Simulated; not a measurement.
Input

```yaml
crystal:
  lattice:
    - [2.3595586552, 0.0, 0.0]
    - [-1.1797793276, 2.0434377371, 0.0]
    - [0.0, 0.0, 3.6842136511]
  atoms:
    - { symbol: Be, position: [0.3333333333, 0.6666666667, 0.25] }
    - { symbol: Be, position: [0.6666666667, 0.3333333333, 0.75] }
hamiltonian:
  xc: blyp
  pseudopotentials:
    kind: paw
    paw:
      Be: "pseudopotentials/Be.paw"
basis:
  ecutwfc: 420
  fft_grid_basis: typed
kpoints:
  mp_grid: { grid: [26, 26, 15], shift: [0, 0, 0] }
magnetization:
  spin_polarized: false
scf:
  occupations: { method: fermi_dirac, width: 0.1 }
output:
  stress: true
```

and its output:

```
Engine: dft, aarch64-unknown-linux-gnu
Pseudopotentials: kind: paw
Pseudopotential: Be, paw, valence charge 2, recommended cutoff 420 eV (normal) 
Functional definition: BLYP
  parameter beta = 0.0042
  parameter a = 0.04918
  parameter b = 0.132
  parameter c = 0.2533
  parameter d = 0.349
  exchange = b88_x(beta = beta)
  correlation = lyp_c(a = a, b = b, c = c, d = d)
Crystal: 2 atoms, lattice volume = 17.764 Å³
Basis set: ecut = 420 eV, 313 PW (Γ), exchange–correlation on 32×32×50 points (8 copies of the dense FFT grid, shifted against one another)
Bands: 6, of which v1, the nominal top of the filled ones, is band 2 counted from 1 (1 counted from 0)
Symmetry: 24 space group operations
Space group: P63/mmc (ITA 194), of the structure as read, at distance tolerance 2.6e-5 Å
k-points: 560 of 10140
Non-local potential: Be, projectors of the file, l = 0: 2, l = 1: 2, l = 2: 1
PAW form: soft (Blöchl's): semilocal exchange-correlation on the pseudo side does not see the compensation charge
PAW frozen core: Be, regenerated for the run's functional, and the local potential with it (the file was generated under x = pbe(κ = 0.804, μ = 0.2195149727645171), c = pbe(β = 0.06672455060314922))
PAW one-centre angular grid: Be, 110 points (default); XC on 64 Gauss nodes
Initial density: superposition of atomic densities (neutral atoms: chi_scale 0, normalization atom), corrected by the library's trained network
Initial wavefunctions: pseudopotential atomic-orbital guess
Functional: x = b88, c = lyp
SCF iter   1: F=—  HF=-185.685966 eV  |F-HF|=—  |Δ(HF+E_count)|=         —  Δρ=3.97e-3  dr2=2.45e-3  ethr=1.77e-3  ⟨swp⟩=5.4  Hψ=30411  notcnv=0
SCF iter   2: F=—  HF=-185.685803 eV  |F-HF|=—  |Δ(HF+E_count)|=   1.63e-4  Δρ=2.59e-3  dr2=1.06e-3  ethr=6.13e-5  ⟨swp⟩=1.0  Hψ=7840  notcnv=0
SCF iter   3: F=—  HF=-185.685841 eV  |F-HF|=—  |Δ(HF+E_count)|=   3.78e-5  Δρ=1.30e-4  dr2=2.01e-6  ethr=2.66e-5  ⟨swp⟩=1.0  Hψ=3360  notcnv=0
SCF iter   4: F=—  HF=-185.685800 eV  |F-HF|=—  |Δ(HF+E_count)|=   4.04e-5  Δρ=1.40e-5  dr2=2.21e-8  ethr=5.01e-8  ⟨swp⟩=2.0  Hψ=4486  notcnv=0
iter 5 did not close the SCF: its close was put off for the readings that it lacked (scf_convergence_deferred on its scf_iter line)
SCF iter   5: F=-185.685800 eV  HF=-185.685800 eV  |F-HF|=2.63e-9  |Δ(HF+E_count)|=   1.98e-8  Δρ=3.66e-6  dr2=1.28e-9  ethr=5.53e-10  ⟨swp⟩=2.0  Hψ=4494  notcnv=0
SCF iter   6: F=-185.685800 eV  HF=-185.685800 eV  |F-HF|=4.18e-12  |Δ(HF+E_count)|=   3.03e-9  Δρ=1.22e-7  dr2=1.14e-12  ethr=3.20e-11  ⟨swp⟩=1.0  Hψ=9534  notcnv=0
SCF 1 converged in 6 iterations: F = -185.685800 eV  dr2 = 1.14e-12
SCF converged after 6 iterations
Free energy (F): -185.685800 eV
Harris-Foulkes:  -185.685800 eV  (|F-HF|=4.18e-12)
Internal energy: -185.682238 eV  (E = F + TS)
E sigma→0 (E₀):  -185.684019 eV
Entropy (-TS):   -0.003562 eV (-1.781 meV/atom)
Fermi energy:    7.599097 eV
--- Per-component energies (eV) ---
  E_band       = 11.326694
  E_kinetic    = 39.399880
  E_local      = 3.922961  (includes V_loc(G=0)·N_el)
  E_nonlocal   = 9.005357
  E_hartree    = 0.089596
  E_xc         = -36.748049
  E_vxc        = -38.083832  (∫ρ·V_xc dr)
  E_paw        = -121.047250  (= ΣΔE_a)
  E_vpaw       = -3.096863  (= ΣTr[D̂ρ^β])
  E_aug_tail   = -0.000001  (compensation charges beyond the density's cutoff)
  E_ewald      = -80.304582
  E_core_change = -0.000150  (= ΣΔE_core)
  E_smearing   = -0.003562  (= −TS)
  E_closure    = 0.000000  (closes the sum)
  Σ components = -185.685800   (vs F -185.685800, Δ=0.00e0)
--- Stress (GPa, compression-positive) ---
      -10.968316      -0.000000       0.000000
        0.000000     -10.968316       0.000000
        0.000000       0.000000     -11.949998
  P = ⅓ Tr σ = -11.2955 GPa (-112.955 kbar)
```

A run of the BLYP equation of state behind this (2 atoms in its input) took 1.9 s (wall time) on 4 threads (processor not recorded). The program was a development build.
